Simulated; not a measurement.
# Stability checks on a candidate for LiF

The cell was found from a structure generator's guess, not taken from experiment.

Level of theory: DFT PBE, scalar-relativistic, plane waves, PAW. Settings of the last relaxation (16-atom cell): 420 eV, 4×4×4 k points, Gaussian smearing of 0.02 eV, no spin polarisation.

```cif
data_structure
_symmetry_space_group_name_H-M 'Pa-3'
_symmetry_Int_Tables_number 205
_cell_length_a 5.3943
_cell_length_b 5.3943
_cell_length_c 5.3943
_cell_angle_alpha 90.000
_cell_angle_beta 90.000
_cell_angle_gamma 90.000
_cell_volume 156.96
loop_
_atom_site_label
_atom_site_type_symbol
_atom_site_symmetry_multiplicity
_atom_site_Wyckoff_symbol
_atom_site_fract_x
_atom_site_fract_y
_atom_site_fract_z
_atom_site_occupancy
Li1 Li 8 c 0.84438 0.84438 0.84438 1
F1 F 8 c 0.64962 0.64962 0.64962 1
```

Formation energies are uncorrected and refer to the elements' standard structures at the same level (F₂ as a molecule).

**Question.** These tests were run: energy against the elements; random kick, then relaxation without symmetry; phonons at Γ. What do they show?

**Answer.**

```csv
test,result
energy against the elements,−2.865 eV/atom
"random kick, then relaxation without symmetry",returns
phonons at Γ,lowest optical mode 81 cm⁻¹
```

It fails none of these tests. Other phases of the system weren't compared here, so this isn't yet thermodynamic stability. Phonons away from Γ weren't computed.

The kick test ran on a coarse mesh. The run for the phonons used a 4×4×4 k mesh.

Wall-clock times, where recorded: PBE single point (16 atoms), 3 s; PBE cell relaxation (2 runs, 16 atoms), 19 to 34 s each; PBE phonon run, 1.9 min. They ran on one thread of Intel Xeon Platinum 8488C (Sapphire Rapids). Launch command: `dft run input.yaml --threads 1 --pin off --max-ram 2560MiB --backend cpu --events-out ev --progress --plain --runs-dir out`. This isn't a like-for-like benchmark. The hosts were shared with other jobs. The program was a development build.
